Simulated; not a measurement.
**Relaxing germanium (fcc)**

These are results of DFT, revPBE, plane waves (420 eV) with PAW, scalar-relativistic, not measurements. (PAW data from PBE, frozen cores regenerated.)

k-point mesh 13×13×13, Fermi-Dirac smearing 0.1 eV, no spin polarisation. Cell and atoms relax.

Starting structure:

```yaml
crystal:
  lattice:
    - [0.0, 2.1267354152, 2.1267354152]
    - [2.1267354152, 0.0, 2.1267354152]
    - [2.1267354152, 2.1267354152, 0.0]
  atoms:
    - { symbol: Ge, position: [0.0, 0.0, 0.0] }
hamiltonian:
  xc: revpbe
  pseudopotentials:
    kind: paw
    paw:
      Ge: "pseudopotentials/Ge.paw"
basis:
  ecutwfc: 420
  fft_grid_basis: typed
kpoints:
  mp_grid: { grid: [13, 13, 13], shift: [0, 0, 0] }
magnetization:
  spin_polarized: false
scf:
  occupations: { method: fermi_dirac, width: 0.1 }
relax:
  max_steps: 60
  f_tol: 0.01
  cell: {}
```

Task: What cell does the relaxation end in?

Result: Fm-3m with a = 4.304 Å; 19.93 Å³ per atom against 19.24 at the start (3.6 %).

Task: How much energy does the relaxation gain?

Result: 4.4 meV per atom.

Timing: the revPBE relaxation behind this took 2.8 s of wall time on 2 threads of Intel Xeon Platinum 8488C (Sapphire Rapids). Launch command: `dft run input.yaml --threads 2 --pin off --max-ram 5120MiB --backend cpu --events-out ev --progress --plain --runs-dir out`. The host was shared with other jobs. The program was a development build.
